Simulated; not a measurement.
# KBr: a single-point run

The task is a single-point run on KBr. The structure is shown as the input types it.

Program: an electronic-structure code. Level of theory: density functional or hybrid calculation with the settings of its input, plane waves (as first typed). These are calculated values, not measurements.

2 further runs of the same task are left out: 2 that didn't finish.

### 1 Starting point

It takes space group Fm-3m (No. 225, cubic). The conventional cell has a = 6.604 Å, b = 6.604 Å, c = 6.604 Å, α = 90.00°, β = 90.00°, γ = 90.00°. K (site symmetry m-3m) is surrounded by 6 Br at 3.30 Å. Br (site symmetry m-3m) is surrounded by 6 K at 3.30 Å.

Coordinates:

```
K Br
1.0
     0.00000    3.30225    3.30225
     3.30225    0.00000    3.30225
     3.30225    3.30225    0.00000
K Br
1 1
Direct
  0.00000 0.00000 0.00000
  0.50000 0.50000 0.50000
```

### 2 Input and run

File input.yaml:

```yaml
crystal:
  lattice:
    - [0.0, 3.3022478341, 3.3022478341]
    - [3.3022478341, 0.0, 3.3022478341]
    - [3.3022478341, 3.3022478341, 0.0]
  atoms:
    - { symbol: K, position: [0.0, 0.0, 0.0] }
    - { symbol: Br, position: [0.5, 0.5, 0.5] }
kpoints:
  mp_grid: { grid: [4, 4, 4] }
hamiltonian:
  xc: hse06
scf:
  occupations: { method: fixed }
  n_extra_bands: 4
  mixing: { beta: 0.005 }
  max_iter: 90
output:
  forces: true
  stress: true
  eigenvalues: true
```

The run is started by

```sh
> dft run input.yaml --threads 4 --pin off --max-ram 3686MiB --backend cpu --events-out ev --progress --plain --runs-dir out
```

**Question.** How will this run end, and is anything wrong with its input?

The run converged and reported no error, with warnings (stress exchange threshold loose, stress scf threshold loose). Its log warns: «output.stress: scf.convergence.dr2_threshold = 1e-7 eV (the SCF's general default) is looser than the 2e-10 eV advised for a printed stress (1e-10 eV for each atom of the ...»

In the input, scf.mixing.beta is 0.005. What could go wrong: mixing too weak. Here it converged all the same; such a setting changes the road, not the converged state.

To check: delete scf.mixing.beta (the default then holds).

Run times: of two timed runs behind this (inputs of 2 atoms), the shorter took 6.1 s of wall time and the longer 6.7 s, on 4 threads (processor not recorded). For example: HSE06 single point, 6.1 s. The program was a development build.
